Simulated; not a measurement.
# MgSe: stable or not

The cell was reached from a generator's guess, though it ends in a space group that the Crystallography Open Database lists for this formula.

These are results of DFT PBE, scalar-relativistic, plane waves, PAW, not measurements. The final run on the 2-atom cell used 420 eV, a Γ-centred 8×8×8 mesh, 0.02 eV smearing and no spin polarisation.

```
Mg Se
1.0
     0.00000    2.75416    2.75416
     2.75416    0.00000    2.75416
     2.75416    2.75416    0.00000
Mg Se
1 1
Cartesian
  0.0000 0.0000 0.0000
  2.7542 2.7542 2.7542
```

The zero of energy is the elements' standard structures at the same level; no fitted shifts are applied.

Question: These tests were run: energy against the elements; phonons on a 4×4×4 q mesh; elastic tensor. What do they show?

Answer:

```tsv
test	result
energy against the elements	−1.241 eV/atom
phonons on a 4×4×4 q mesh	no imaginary mode on the mesh
elastic tensor	least eigenvalue 42 GPa
```

It fails none of these tests. Whether a mixture of other phases lies lower isn't tested here.

The reference form of Se is held partly by dispersion forces, which this level lacks. The run for the phonons used an 8×8×8 k mesh. The run for the elastic tensor used an 8×8×8 k mesh.

Wall-clock times, where recorded: PBE cell relaxation (3 runs, 2 to 8 atoms), 2 s to 3.9 min each; PBE single point (8 atoms), 7.7 s; PBE elastic-constant run (2 atoms), 13 s; PBE phonon run, 6.1 min. They ran on one thread of Arm Neoverse V1. This isn't a like-for-like benchmark. The hosts were shared with other jobs. The program was a development build.
